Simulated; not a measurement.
# Structure optimisation: nickel, diamond

Method: DFT, r2SCAN, plane waves (500 eV) with PAW, scalar-relativistic. The PAW files were generated under PBE, with cores re-solved for the functional.

k-point mesh 11×11×11, Fermi-Dirac smearing 0.05 eV, starting moments 0.80, -0.80 μB. Cell and atoms relax.

Starting structure:

```yaml
crystal:
  lattice:
    - [0.00000, 2.45346, 2.45346]
    - [2.45346, 0.00000, 2.45346]
    - [2.45346, 2.45346, 0.00000]
  atoms:
    - { symbol: Ni, position: [0.12500, 0.12500, 0.12500] }
    - { symbol: Ni, position: [0.87500, 0.87500, 0.87500] }
```

**Question.** What cell does the relaxation end in?

**Answer.** Fd-3m (spin ignored) with a = 5.026 Å; 15.87 Å³ per atom against 14.77 at the start (7.5 %).

**Question.** How much energy does the relaxation gain?

**Answer.** 27.6 meV per atom.

Path of the relaxation (the plane waves are chosen anew near the end, which can shift the energy a little):

```json
{"step": "0", "E − E(final) (meV/atom)": "27.59", "V (Å³/atom)": "14.769", "P (GPa)": "8.63", "max force (eV/Å)": "0.000"}
{"step": "1", "E − E(final) (meV/atom)": "6.90", "V (Å³/atom)": "15.329", "P (GPa)": "3.75", "max force (eV/Å)": "0.000"}
{"step": "2", "E − E(final) (meV/atom)": "1.52", "V (Å³/atom)": "15.789", "P (GPa)": "0.46", "max force (eV/Å)": "0.000"}
{"step": "3", "E − E(final) (meV/atom)": "1.50", "V (Å³/atom)": "15.861", "P (GPa)": "0.00", "max force (eV/Å)": "0.000"}
{"step": "4", "E − E(final) (meV/atom)": "-0.01", "V (Å³/atom)": "15.861", "P (GPa)": "0.07", "max force (eV/Å)": "0.000"}
{"step": "5", "E − E(final) (meV/atom)": "0.00", "V (Å³/atom)": "15.872", "P (GPa)": "0.00", "max force (eV/Å)": "0.000"}
{"step": "6", "E − E(final) (meV/atom)": "0.00", "V (Å³/atom)": "15.872", "P (GPa)": "0.00", "max force (eV/Å)": "0.000"}
```

**Question.** Which magnetic state does it end in?

**Answer.** ferromagnetic, net 0.86 μB per atom; moments 0.93 ×2 μB.

Run time: the r2SCAN relaxation behind this (2 atoms in its input) needed 4.8 min of wall time on one thread of Intel Xeon Platinum 8259CL (Skylake/Cascade Lake). Launch command: `dft run input.yaml --threads 1 --pin off --max-ram 3584MiB --backend cpu --events-out ev --progress --plain --runs-dir out`. The host was shared, and the program was a development build.
